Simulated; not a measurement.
Steps from a short run of molecular dynamics on a 2×2×1 supercell (16 atoms) of AlGaP₂ (ordering on zincblende), relaxed with r2SCAN; forces from r2SCAN in a PAW code, 2×2×2 mesh, Fermi-Dirac smearing of 0.020 eV, Langevin thermostat and barostat (NPT), set at 200 K. Computed, non-magnetic; the trajectory is short and the cell small, so nothing here is a converged average. The structure comes from a prototype and may be hypothetical.

Q: At 18 fs the positions in Å are
```
cell (Å): 7.745 0.000 0.000; 0.000 7.745 0.000; 0.000 0.000 5.465
Al  -0.018   0.015   0.016
P    0.048   1.943   1.406
Ga   1.964   1.935   2.741
P    1.958  -0.045   4.032
Al  -0.037   3.934   0.065
P   -0.020   5.818   1.374
Ga   1.933   5.865   2.697
P    1.937   3.894   4.073
Al   3.800   0.013  -0.021
P    3.861   1.914   1.365
Ga   5.805   1.929   2.687
P    5.774   0.028   4.137
Al   3.872   3.804   0.030
P    3.895   5.819   1.343
Ga   5.818   5.786   2.759
P    5.853   3.840   4.115
```
What are the forces, and how far does the free energy (smearing included) lie above that of step 0, with the atoms on their sites?

A: 16.4 meV an atom; forces in eV/Å:
```
cell (Å), as above: 7.745 0.000 0.000; 0.000 7.745 0.000; 0.000 0.000 5.465
Al   0.197   0.090  -0.320
P   -0.331   0.072  -0.500
Ga  -0.118   0.189   0.289
P   -0.738   0.786   0.811
Al   0.735  -0.831  -0.601
P    0.079   0.507   0.193
Ga   0.310  -0.994  -0.272
P   -0.099   0.029   0.505
Al   0.571  -0.323   0.092
P    0.022  -0.119   0.056
Ga   0.289  -0.132   0.468
P    0.155  -0.183  -0.342
Al  -0.037   0.816  -0.598
P   -0.130  -0.267   0.043
Ga  -0.285   0.329   0.233
P   -0.621   0.031  -0.058
```

Q: At 48 fs the positions in Å are
```
cell (Å): 7.753 0.000 0.000; 0.000 7.753 0.000; 0.000 0.000 5.471
Al  -0.001   0.077  -0.032
P    0.048   1.979   1.383
Ga   1.956   1.929   2.788
P    1.856  -0.037   4.087
Al   0.037   3.890   0.073
P   -0.036   5.911   1.380
Ga   1.960   5.876   2.591
P    1.913   3.920   4.126
Al   3.821  -0.025  -0.011
P    3.838   1.878   1.381
Ga   5.826   1.926   2.646
P    5.785   0.069   4.140
Al   3.853   3.832  -0.057
P    3.889   5.794   1.303
Ga   5.829   5.792   2.784
P    5.868   3.817   4.115
```
What are the forces, and how far does the free energy (smearing included) lie above that of step 0, with the atoms on their sites?

A: 17.3 meV an atom; forces in eV/Å:
```
cell (Å), as above: 7.753 0.000 0.000; 0.000 7.753 0.000; 0.000 0.000 5.471
Al  -0.509  -0.179   0.368
P   -0.008  -0.321  -0.008
Ga  -0.150   0.260   0.202
P    0.877   0.139  -0.157
Al  -0.264   0.548  -0.323
P    0.030  -0.417  -0.422
Ga  -0.254  -0.479   0.816
P    0.127   0.067  -0.689
Al   0.001   0.161  -0.244
P    0.121   0.501  -0.306
Ga  -0.092   0.016   0.494
P   -0.069  -0.467  -0.450
Al   0.322  -0.112   0.280
P    0.438  -0.253   0.308
Ga  -0.263   0.325   0.166
P   -0.307   0.210  -0.035
```

Q: At 54 fs the positions in Å are
```
cell (Å): 7.751 0.000 0.000; 0.000 7.751 0.000; 0.000 0.000 5.469
Al  -0.007   0.089  -0.042
P    0.041   1.981   1.364
Ga   1.947   1.931   2.799
P    1.842  -0.025   4.103
Al   0.047   3.872   0.068
P   -0.033   5.909   1.366
Ga   1.959   5.866   2.582
P    1.908   3.921   4.124
Al   3.843  -0.037  -0.011
P    3.828   1.880   1.384
Ga   5.826   1.924   2.644
P    5.779   0.055   4.112
Al   3.856   3.830  -0.065
P    3.877   5.781   1.293
Ga   5.820   5.793   2.781
P    5.867   3.817   4.102
```
What are the forces, and how far does the free energy (smearing included) lie above that of step 0, with the atoms on their sites?

A: 19.3 meV an atom; forces in eV/Å:
```
cell (Å), as above: 7.751 0.000 0.000; 0.000 7.751 0.000; 0.000 0.000 5.469
Al  -0.656  -0.340   0.460
P    0.048  -0.441   0.272
Ga  -0.151   0.221   0.069
P    1.202  -0.065  -0.418
Al  -0.423   0.838  -0.376
P   -0.069  -0.428  -0.380
Ga  -0.388  -0.292   0.941
P    0.236   0.072  -0.750
Al  -0.246   0.339  -0.240
P    0.199   0.412  -0.355
Ga  -0.194   0.075   0.378
P   -0.005  -0.350  -0.276
Al   0.294  -0.209   0.276
P    0.577  -0.210   0.370
Ga  -0.159   0.206  -0.025
P   -0.267   0.172   0.054
```

Cost: the r2SCAN dynamics run behind this (16 atoms in its input) took 3.1 min (wall time) on 4 threads of Arm Neoverse V1, with a peak memory of 1.7 GiB. Launch command: `dft run input.yaml --threads 4 --pin off --max-ram 3686MiB --backend cpu --events-out ev --progress --plain --runs-dir out`. The host was shared, and the program was a development build.
